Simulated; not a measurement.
ZrS₂ as a single layer and stacked, in a plane-wave code: the sheet was relaxed with r2SCAN, the bulk with r2SCAN+rVV10. The cells were built from prototypes, so some may not be known phases; spin polarisation is off.

- 2H monolayer: in-plane lattice: a = 3.578 Å, b = 3.578 Å, γ = 120.0°; thickness between the outer nuclei 3.13 Å. Zr is surrounded by 6 S at 2.59 Å; S is surrounded by 3 Zr at 2.59 Å.
- 3R-MoS2 type: the symmetry is R3m (No. 160, trigonal); a = 3.565 Å, c = 18.518 Å in the conventional setting, 22.64 Å³ an atom. Around Zr lie 6 S at 2.58–2.59 Å; around S lie 3 Zr at 2.59 Å; around S lie 3 Zr at 2.58 Å.

Bulk gaps (eV; d direct, i indirect): 3R-MoS2 type: r2SCAN 0.46 i (Γ → (1/8, 1/8, -1/2)), HSE06 0.94 i (Γ → (1/4, 1/4, -3/8)), PBE0 1.62 i (Γ → (1/4, 1/4, -3/8)).

(1) What happens to the gap in the single layer?

(2) How does the in-plane lattice length compare?

Results:

(1) r2SCAN 1.27 i (K–Γ (0.64) → Γ–M (0.76)), HSE06 1.80 i (K–Γ (0.64) → Γ–M (0.76)), PBE0 2.52 i (K–Γ (0.64) → Γ–M (0.76)) eV. With r2SCAN that is +0.81 eV against 3R-MoS2 type. With HSE06 that is +0.86 eV against 3R-MoS2 type. With PBE0 that is +0.90 eV against 3R-MoS2 type.

(2) 3.578 Å in the sheet, 3.565 Å in 3R-MoS2 type (the functionals differ).

Where an edge lies off the special points, it is a point of the mesh or the k point where a search put PBE's edge or least direct gap, reused for the other functionals, whose own edges may lie a little apart.

The meshes of the hybrids are coarse, so their gaps aren't converged to the digits shown.

Cost: 13 timed runs behind this (inputs of 3 atoms) needed 6.2 s to 6.8 min of wall time each (median 28 s), on 2 threads of AMD EPYC 7R13 (Zen 3), where recorded, plus one NVIDIA H100 GPU for 4 of the runs. Of these: PBE band structure (2 runs), 6.2 to 11 s each on 2 threads; HSE06 single point (2 runs), 36 s to 6.8 min each on 2 threads, plus one NVIDIA H100 GPU for one of the runs. Each time covers all that its run computed. Some hosts were shared, and the program was a development build.
